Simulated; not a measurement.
Level of theory: DFT PBE, scalar-relativistic, plane waves, PAW. Settings: cutoff 420 eV, Γ-centred meshes spaced at most about 0.3 Å⁻¹ (2π included), Gaussian smearing. No spin polarisation.

These are static total energies at zero pressure.

Two relaxed structures of KBr:

A.

```
CELL_PARAMETERS angstrom
2.16212 -6.50174 0.00000
2.16212 6.50174 0.00000
0.00000 0.00000 5.10544
ATOMIC_POSITIONS crystal
K 0.87733 0.12268 0.75000
K 0.12268 0.87733 0.25000
Br 0.62230 0.37770 0.75000
Br 0.37770 0.62230 0.25000
```

B.

```
CELL_PARAMETERS angstrom
4.63471 0.00000 0.00000
-2.31736 4.01378 0.00000
0.00000 0.00000 8.12416
ATOMIC_POSITIONS crystal
K 0.00000 0.00000 0.50000
K 0.00000 0.00000 0.00000
Br 0.66667 0.33333 0.75000
Br 0.33333 0.66667 0.25000
```

Question: Which would you expect to be lower, and how large is the difference?

Answer: B is lower, by 29 meV/atom. A has space group Cmcm (No. 63), 35.9 Å³/atom and a gap of 4.01 eV on its mesh; B has the nickel arsenide type, space group P6_3/mmc (No. 194), 37.8 Å³/atom and a gap of 4.24 eV. Counting Br atoms around K (those within 1.25 times the shortest such distance or 1.15 times the sum of covalent radii; a plus sign parts nearer from farther groups), A has K 5+2 and B has K 6. The lower one is the more open, so pressure narrows the difference. In A, around K lie 5 Br at 3.32–3.35 Å and 2 Br at 3.85 Å; Br has 5 K at 3.32–3.35 Å. In B, K is surrounded by 6 Br at 3.36 Å; Br is surrounded by 6 K at 3.36 Å. Both come from invented guesses. The lowest form computed isn't among them: it has the rock salt type, space group Fm-3m (No. 225), 37.7 Å³/atom, is reached from a cell as deposited in COD and lies 25 meV/atom below the best shown.

Kohn–Sham gaps at this level usually fall short of measured ones. Cells relaxed within their symmetry can be saddle points. Some structure types and database cells were kept out of the candidates from the start, so a known form may be missing.
